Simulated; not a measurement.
## La2SnO5, before and after

The guess for La2SnO5 was proposed by analogy with related compounds (Cmcm, No. 63). Its size is a guess.

start.cif

```cif
data_structure
_symmetry_space_group_name_H-M 'P 1'
_symmetry_Int_Tables_number 1
_cell_length_a 5.8855
_cell_length_b 5.8855
_cell_length_c 11.1600
_cell_angle_alpha 90.000
_cell_angle_beta 90.000
_cell_angle_gamma 138.295
_cell_volume 257.18
loop_
_atom_site_label
_atom_site_type_symbol
_atom_site_fract_x
_atom_site_fract_y
_atom_site_fract_z
_atom_site_occupancy
La1 La 0.13500 0.86500 0.56500 1
La2 La 0.13500 0.86500 0.93500 1
La3 La 0.86500 0.13500 0.06500 1
La4 La 0.86500 0.13500 0.43500 1
Sn1 Sn 0.81000 0.19000 0.75000 1
Sn2 Sn 0.19000 0.81000 0.25000 1
O1 O 0.95300 0.04700 0.61500 1
O2 O 0.95300 0.04700 0.88500 1
O3 O 0.68900 0.31100 0.93000 1
O4 O 0.68900 0.31100 0.57000 1
O5 O 0.04700 0.95300 0.11500 1
O6 O 0.04700 0.95300 0.38500 1
O7 O 0.31100 0.68900 0.07000 1
O8 O 0.31100 0.68900 0.43000 1
O9 O 0.76500 0.23500 0.25000 1
O10 O 0.23500 0.76500 0.75000 1
```

These are results of DFT PBE, scalar-relativistic, plane waves, PAW, not measurements. Cutoff 420 eV, Gaussian smearing, Γ-centred meshes. Cell and atoms relax first on a coarse mesh, the cell is then made exact in the group found at 0.06 to 0.08 Å, and last on a converged mesh; the steps can't lower the symmetry of their start. No spin polarisation.

end.cif

```cif
data_structure
_symmetry_space_group_name_H-M 'P 1'
_symmetry_Int_Tables_number 1
_cell_length_a 6.3854
_cell_length_b 6.3854
_cell_length_c 11.1805
_cell_angle_alpha 90.000
_cell_angle_beta 90.000
_cell_angle_gamma 140.983
_cell_volume 286.99
loop_
_atom_site_label
_atom_site_type_symbol
_atom_site_fract_x
_atom_site_fract_y
_atom_site_fract_z
_atom_site_occupancy
La1 La 0.13876 0.86124 0.57276 1
La2 La 0.13876 0.86124 0.92724 1
La3 La 0.86124 0.13876 0.07276 1
La4 La 0.86124 0.13876 0.42724 1
Sn1 Sn 0.83150 0.16850 0.75000 1
Sn2 Sn 0.16850 0.83150 0.25000 1
O1 O 0.95078 0.04922 0.61906 1
O2 O 0.95078 0.04922 0.88094 1
O3 O 0.71785 0.28215 0.90023 1
O4 O 0.71785 0.28215 0.59977 1
O5 O 0.04922 0.95078 0.11906 1
O6 O 0.04922 0.95078 0.38094 1
O7 O 0.28215 0.71785 0.09977 1
O8 O 0.28215 0.71785 0.40023 1
O9 O 0.71813 0.28187 0.25000 1
O10 O 0.28187 0.71813 0.75000 1
```

The symmetry stays Cmcm (No. 63). The volume per atom grows by 11.6 %, from 16.1 to 17.9 Å³. The shortest distance goes from 2.08 Å (La–O) to 2.05 Å (Sn–O).

| Item | Value |
| --- | --- |
| Volume per atom | 17.94 Å³ |
| Density | 5.51 g/cm³ |
| Energy over the elements | −2.698 eV/atom |
| Gap on the 6×6×2 mesh of the 16-atom cell | 2.85 eV |

Energies over the elements count from the elements' standard structures at the same level (O₂ as a molecule), with no fitted energy shifts. The references include grey tin.

The last run used Gaussian smearing of 0.02 eV. Kohn–Sham gaps at this level usually fall short of measured ones. Symmetry constrained the relaxation, so the result can be a saddle point. Another cell of the same search, in Pbam, lies 20 meV/atom lower, so this cell isn't the stable form at this level.

Time and hardware: 3 of the runs behind this (PBE cell relaxation; inputs of 16 atoms) took 1.8 to 9.3 min of wall time each, on one thread of Arm Neoverse V1. Launch command: `dft run input.yaml --threads 1 --pin off --max-ram 2560MiB --backend cpu --events-out ev --progress --plain --runs-dir out`. The hosts were shared, so the times are rough. The program was a development build.
